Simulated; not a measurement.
## Quadrupolar parameters in Ca3P2O8

The cell is a COD entry, ions relaxed with PBE at fixed cell.

```xyz
13
Lattice="2.6244 1.5152 6.2245 -2.6244 1.5152 6.2245 0.0000 -3.0303 6.2245" Properties=species:S:1:pos:R:3 pbc="T T T"
Ca    0.0000    0.0000    0.0000
Ca    0.0000    0.0000    3.7960
Ca    0.0000    0.0000   14.8775
P     0.0000    0.0000    7.5635
P     0.0000    0.0000   11.1100
O     0.0000    0.0000    6.0291
O     0.0000    0.0000   12.6444
O    -1.2696    0.7330    8.0875
O     0.0000   -1.4660    8.0875
O     1.2696    0.7330    8.0875
O     1.2696   -0.7330   10.5860
O    -1.2696   -0.7330   10.5860
O     0.0000    1.4660   10.5860
```

Atom numbers follow the list; atoms alike are taken as one site, whose name carries the number of the first.

Computed with an electronic-structure code: DFT, r2SCAN, plane waves and PAW, scalar-relativistic, 500 eV cutoff, Γ-centred 5×5×5 k-points, Fermi–Dirac smearing 0.02 eV.

V_zz is the principal component of the electric field gradient with the largest magnitude, η = (V_xx − V_yy)/V_zz and C_Q = eQV_zz/h. Directions are in the Cartesian axes of the cell vectors above, for the atom listed; none is given where the gradient is under 0.02 or η is above 0.95.

Task: Which values are expected at the nuclei?

Result: 

```tsv
site	first atom	first shell	V_zz (10²¹ V/m²)	η	direction of V_zz (x, y, z)
Ca1	1	6 O at 2.43 Å	-5.04	0.00	0.00 0.00 1.00
Ca2	2	10 O at 2.23–2.69 Å	-4.11	0.00	0.00 0.00 1.00
P	4	4 O at 1.53–1.56 Å	-0.86	0.00	0.00 0.00 1.00
O6	6	1 P at 1.53 Å, 1 Ca at 2.23 Å, angle 180°; also 3 Ca at 3.04 Å	8.44	0.00	0.00 0.00 1.00
O8	8	1 P at 1.56 Å; also 4 Ca at 2.43–2.69 Å	8.18	0.29	0.81 -0.46 -0.37
```

An axis of threefold or higher order runs through Ca1, Ca2, P and O6, so V_zz lies along it and η is zero. At O8 V_zz points along its bond to P (within 2°).

The largest force is 0.6 eV/Å, so the atoms aren't at the calculated equilibrium and relaxing them would move these values.

The run behind this (13 atoms in its input) took 18 s of wall time on one thread of Intel Xeon Platinum 8488C (Sapphire Rapids). The command was `dft run input.yaml --threads 1 --pin off --max-ram 2560MiB --backend cpu --events-out ev --progress --plain --runs-dir out`. The host was shared, and the program was a development build.
